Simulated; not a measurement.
Here is an unrelaxed guess for NbTeAs.

Only a and b repeat, and vacuum parts the sheet from its images along c.

```yaml
crystal:
  periodic: [true, true, false]
  lattice:
    - [3.57411, 0.00000, 0.00000]
    - [-1.78705, 3.09527, 0.00000]
    - [0.00000, 0.00000, 18.00000]
  atoms:
    - { symbol: Nb, position: [0.00000, 0.00000, 0.50633] }
    - { symbol: Te, position: [0.33333, 0.66667, 0.41236] }
    - { symbol: As, position: [0.66667, 0.33333, 0.58764] }
```

Method: DFT PBE, scalar-relativistic, plane waves, PAW. Cutoff 420 eV; k points 6×6×1 on the computed 3-atom cell (Γ-centred); Gaussian smearing, width 0.10 eV; no spin polarisation.

Formation energies are uncorrected and refer to the elements' standard structures at the same level.

**Question.** What does a single point on this coarse mesh give?

**Answer.** The largest force is 3.30 eV/Å, and the energy is −0.11 eV/atom against the elements. The shortest distance is 2.53 Å.

**Question.** How much does it gain on relaxing, and where does it end?

**Answer.** Relaxing gains about 0.16 eV/atom (the start's value is from the coarse mesh, so the gain is rough) in 10 ionic steps and ends at −0.27 eV/atom on the finer mesh. The symmetry stays p3m1 (No. 69). The area per atom grows by 4.0 %, from 3.7 to 3.8 Å². The shortest distance goes from 2.53 Å (Nb–As) to 2.56 Å (Nb–As). In-plane cell: a = 3.644 Å, b = 3.644 Å, γ = 120.0°, thickness 3.39 Å between the outermost nuclei. Nb at height 1.93 Å has 3 As at 2.56 Å and 3 Te at 2.86 Å; Te at height 0.00 Å has 3 Nb at 2.86 Å; As at height 3.39 Å has 3 Nb at 2.56 Å.

The last run used a 12×12×1 mesh for its 3-atom cell and Gaussian smearing of 0.10 eV. Spin–orbit coupling, which can matter for Te, is left out. The reference forms of As and Te are held partly by dispersion forces, which this level lacks. The relaxation can't lower the symmetry of the start. Symmetry constrained the relaxation, so the result can be a saddle point.

Wall-clock times with 3 atoms in the input, where recorded: PBE single point (2 runs), 7 to 31 s each; PBE cell relaxation (2 runs), 40 s to 2 min each. They ran on one thread of Arm Neoverse V1. Launch command: `dft run input.yaml --threads 1 --pin off --max-ram 2048MiB --backend cpu --events-out ev --progress --plain --runs-dir out`. The times give a sense of scale, and aren't a controlled comparison. The hosts were shared, so the times are rough. The program was a development build.
